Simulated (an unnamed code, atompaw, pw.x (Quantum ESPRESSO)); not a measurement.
Ta (Z = 73): does the PAW (atompaw) potential hold in the solid?

atompaw 4.2.0.5 input, output lines left out:

```
Ta 73
GGA-PBESOL scalarrelativistic loggrid 2001 logderivrange -5 5 251
6 6 5 4 0 0
6 1 0
5 2 3
0 0 0
c
c
c
c
c
v
c
c
c
v
v
c
c
v
c
2
2.40 2.05 1.60 1.55
y
2.25
n
n
y
1.4
n
custom polynom gramschmidtortho gaussian
bessel
2.40
2.40
1.60
2.40
1.85
1.85
```

Atomic tests: cutoffs needed: 25 Ry and 45 Ry (the cutoffs (Ry, on a coarse ladder) from which the occupation-weighted sum of valence levels, in a spherical-Bessel basis at the reference potential, stays within 10 and 1 mRy of its value at 400 Ry); ghost test: ghost state, extra bound levels that the all-electron valence spectrum of the same l lacks: s at -96.4 eV; a true bound ghost makes a file unfit for plane-wave use (spherical-Bessel basis up to 400 Ry, 20 bohr box); lowest eigenvalue of the overlap operator: 0.22 (s channel).

Crystal test: bcc Ta in pw.x 7.5, no spin, 14³ k-points, Fermi–Dirac smearing 0.01 Ry, cutoffs 55/550 Ry. The reference is all-electron LAPW (unnamed code) with the same functional, mesh and smearing; V0 and B0 come from Birch–Murnaghan fits to the pressures at five volumes. Errors are pseudo minus all-electron; Δ is the rms difference of the E(V) curves that follow from these fits, minima aligned, over ±6 % about the mean V0. Mesh and smearing are coarse, so the numbers serve the comparison and aren't converged zero-temperature values; the lattice is a test structure that the element need not adopt.

All-electron: a0 = 3.282 Å (V0 = 17.68 Å³/atom), B0 = 206.9 GPa.

Question: How far does the potential miss the all-electron equation of state?

Answer: mean pressure error (GPa): +43.04. The pressure does not cross zero within the volumes sampled, so no fit is given. This is a poor potential for the solid. Note: ghost state, extra bound levels that the all-electron valence spectrum of the same l lacks: s at -96.4 eV. A true bound ghost makes a file unfit for plane-wave use.

```tsv
V (Å³/atom)	P all-electron (GPa)	P pseudo (GPa)
16.673	13.61	53.69
17.112	7.22	48.83
17.551	1.56	44.21
17.990	-3.46	41.62
18.429	-7.90	37.87
```

Question: At the middle volume, how do free energy and pressure move when the wave cutoff is lowered (ecutrho held at 550 Ry)?

Answer:

| cutoff (Ry) | shift of F (meV/atom) | shift of P (GPa) |
| --- | --- | --- |
| 25 | +86.0 | -4.32 |
| 33 | +16.5 | -0.07 |
| 44 | +3.6 | -0.04 |

The run at the middle volume (104 k-points, 19 iterations) took about 39 s on one core of a shared host (Intel(R) Xeon(R) Platinum 8259CL CPU @ 2.50GHz, 96 threads, 755 GiB, load 49).
